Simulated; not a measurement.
# Forms of Mg2O: one energy to predict

Theory: DFT PBE, scalar-relativistic, plane waves, PAW. All cells share a 420 eV cutoff and Γ-centred k meshes spaced about 0.3 Å⁻¹ or finer (0.25 for metals, 2π included). No spin polarisation.

These are static total energies at zero pressure. Rows are sorted by volume; energies count from the lowest form computed. Coordination counts O atoms around Mg (those within 1.25 times the shortest such distance or 1.15 times the sum of covalent radii; a plus sign parts nearer from farther groups; the shortest distance is added where it is long for a bond; a slash parts the counts of unlike sites).

| row | form | source | atoms | coordination | V (Å³/atom) | gap on mesh (eV) | ΔE (meV/atom) |
| --- | --- | --- | --- | --- | --- | --- | --- |
| 1 | P4/nmm | invented | 6 | Mg 1/5 | 13.7 | 0 | 49 |
| 2 | anti-cadmium chloride type, R-3m | invented | 3 | Mg 3 | 13.7 | 0 | 87 |
| 3 | P-3m1 | invented | 6 | Mg 3/6/6+6 from 4.2 Å | 13.8 | 0 | 0 |
| 4 | anti-cadmium iodide type, P-3m1 | invented | 3 | Mg 3 | 13.9 | 0 | 72 |
| 5 | P-4m2 | invented | 3 | Mg 2 | 16.5 | 0 | ? |

The cell of row 5:

Space group P-4m2 (No. 115). a = 3.194 Å, b = 3.194 Å, c = 4.839 Å, α = 90.00°, β = 90.00°, γ = 90.00°
```
atom  site  symmetry       x       y       z
  Mg    2g      2mm. 0.0000  0.5000  0.2470
   O    1c      -4m2  0.5000  0.5000  0.5000
```

Q: Estimate the missing energy, and say where the row ranks.

A: 151 meV/atom, which puts it above row 2, the highest in the table. Counting O atoms around Mg, row 5 has Mg 2 and the lowest form (row 3) has Mg 3/6/6+6 from 4.2 Å.

An observed structure of this formula, if there is one, may be missing.

Cells relaxed within their symmetry can be saddle points. Some structure types and database cells were kept out of the candidates from the start, so a known form may be missing.

Wall-clock times, where recorded: PBE cell relaxation (10 runs, 3 to 6 atoms), 17 s to 2.3 min each on one thread; PBE phonon run, 14 min on 3 threads. They ran on Intel Xeon at 2.5 GHz (Skylake/Cascade Lake). Launch command of the longest: `dft run input.yaml --threads 3 --pin off --max-ram 7680MiB --backend cpu --events-out ev --progress --plain --runs-dir out`. The times give a sense of scale, and aren't a controlled comparison. The hosts were shared with other jobs. The program was a development build.
